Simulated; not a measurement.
Level of theory: DFT PBE, scalar-relativistic, plane waves, PAW. Cutoff 420 eV, Γ-centred meshes of about 0.25 Å⁻¹ or finer for metals and 0.3 Å⁻¹ for insulators (2π included), Gaussian smearing. No spin polarisation.

Temperature and zero-point effects are left out.

Two relaxed structures of Si₄Cl:

A.

```
CELL_PARAMETERS angstrom
3.88237 0.00000 0.00000
-1.94119 3.36223 0.00000
0.00000 0.00000 17.92199
ATOMIC_POSITIONS crystal
Si 0.33333 0.66667 0.71519
Si 0.66667 0.33333 0.28481
Si 0.66667 0.33333 0.89021
Si 0.66667 0.33333 0.75794
Si 0.00000 0.00000 0.06603
Si 0.00000 0.00000 0.93397
Si 0.33333 0.66667 0.10979
Si 0.33333 0.66667 0.24206
Cl 0.33333 0.66667 0.59932
Cl 0.66667 0.33333 0.40068
```

B.

```
CELL_PARAMETERS angstrom
1.94119 1.12075 17.91940
-1.94119 1.12075 17.91940
0.00000 -2.24150 17.91940
ATOMIC_POSITIONS crystal
Si 0.23839 0.23839 0.23839
Si 0.63007 0.63007 0.63007
Si 0.58597 0.58597 0.58597
Si 0.02201 0.02201 0.02201
Si 0.97799 0.97799 0.97799
Si 0.76161 0.76161 0.76161
Si 0.36993 0.36993 0.36993
Si 0.41403 0.41403 0.41403
Cl 0.19976 0.19976 0.19976
Cl 0.80024 0.80024 0.80024
```

Task: Which is lower in energy, and by how much?

Result: They are level within the accuracy (under 1 meV/atom apart). A has space group P-3m1 (No. 164), 23.4 Å³/atom and a gap of 0.88 eV on its mesh; B has space group R-3m (No. 166), 23.4 Å³/atom and a gap of 0.88 eV. A and B both hold Si–Si nets. In A, Si on its first site has 1 Cl at 2.08 Å and 3 Si at 2.37 Å; around Si on its second site lie 4 Si at 2.37 Å; Cl has 1 Si at 2.08 Å; 2 more sites not described. In B, Si on its first site has 1 Cl at 2.08 Å and 3 Si at 2.37 Å; around Si on its second site lie 4 Si at 2.37 Å; Cl has 1 Si at 2.08 Å; 2 more sites not described. Both come from trial cells of a structure search.

No dispersion correction is applied, so the spacing and binding between layers, chains or molecules are poorly described (P-3m1, R-3m), and this can change margins and order among such cells. Kohn–Sham gaps at this level usually fall short of measured ones. With atoms moved at random, A and B came back.

Timing: of two of the runs behind this (PBE cell relaxation; inputs of 10 atoms), the shorter took 58 s of wall time and the longer 5.3 min, on one thread of Intel Xeon 6975P-C (Granite Rapids). Launch command: `dft run input.yaml --threads 1 --pin off --max-ram 2560MiB --backend cpu --events-out ev --progress --plain --runs-dir out`. The hosts were shared with other jobs. The program was a development build.
